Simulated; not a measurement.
## B vacancy in LaCo2B2, calculated

Level of theory: PBEsol, no spin polarisation, scalar-relativistic; plane waves to 420 eV (PAW set soft_2), k-mesh 4×3×3 shifted by half a step.

The relaxed host crystal (no gap at this level of theory):

```cif
data_structure
_symmetry_space_group_name_H-M 'P 1'
_symmetry_Int_Tables_number 1
_cell_length_a 5.6545
_cell_length_b 5.6545
_cell_length_c 5.6545
_cell_angle_alpha 143.323
_cell_angle_beta 143.323
_cell_angle_gamma 52.841
_cell_volume 64.11
loop_
_atom_site_label
_atom_site_type_symbol
_atom_site_fract_x
_atom_site_fract_y
_atom_site_fract_z
_atom_site_occupancy
La1 La 0.00000 0.00000 0.00000 1
Co1 Co 0.75000 0.25000 0.50000 1
Co2 Co 0.25000 0.75000 0.50000 1
B1 B 0.33385 0.33385 0.00000 1
B2 B 0.66615 0.66615 0.00000 1
```

Supercell of 20 atoms, rows of the matrix [[0,0,1],[-2,0,-2],[0,-2,-2]] times the cell vectors; B vacancy at (0.334, 0.334, 0.000) in fractions of the cell above. Atoms are relaxed at the host's cell, from a start shaken by 0.03 Å near the defect. The cell loses 1 of its 8 B, so this is a heavily defective crystal.

Distances from the empty B site (Å), by shell of the perfect crystal:

```csv
shell,perfect crystal,"relaxed, charge 0"
4 Co,1.97,1.98
```

```csv
charge,gap of the cell on the mesh (eV)
0,0.00
```

Formation energy of the neutral defect: 2.50 eV, taking atoms from and to the elements' standard states (no corrections for gases), so it belongs to those chemical potentials alone.

Relaxed cell at charge 0:

```
LaCo2B2 V_B charge 0
1.0
     1.7791    1.7791   -5.0639
     0.0000   -7.1163    0.0000
    -7.1163    0.0000    0.0000
La Co B
4 8 7
Direct
  0.0057 0.0010 0.0014
  0.9957 0.9968 0.5005
  0.9961 0.5004 0.9973
  0.0015 0.5003 0.5007
  0.5002 0.1251 0.3766
  0.4955 0.1223 0.8735
  0.5060 0.6260 0.3767
  0.5002 0.6270 0.8753
  0.5004 0.3763 0.1253
  0.5061 0.3764 0.6264
  0.4956 0.8733 0.1225
  0.5001 0.8751 0.6273
  0.3432 0.3367 0.8350
  0.3432 0.8348 0.3370
  0.3296 0.8316 0.8319
  0.6514 0.1643 0.1645
  0.6647 0.1667 0.6660
  0.6646 0.6657 0.1670
  0.6668 0.6662 0.6665
```

Caveats: a metal with Cr, Mn, Fe, Co or Ni was run without spin, and may be magnetic; small supercell, so energies and levels can be off by tenths of an eV; one random start near the defect, so other minima are possible; the structure is a trial one, which the measured volume doesn't suit well.

Wall-clock times, where recorded: PBEsol single point (20 atoms), 5.8 s; PBEsol cell relaxation (2 runs, 5 atoms), 9.1 to 14 s each; PBEsol relaxation (19 atoms), 70 s. They ran on 8 threads of Arm Neoverse V1. Launch command: `dft run input.yaml --threads 8 --pin off --max-ram 14336MiB --backend cpu --events-out ev --progress --plain --runs-dir out`. The times give a sense of scale, and aren't a controlled comparison. The machines were shared, so the times are rough. The program was a development build.
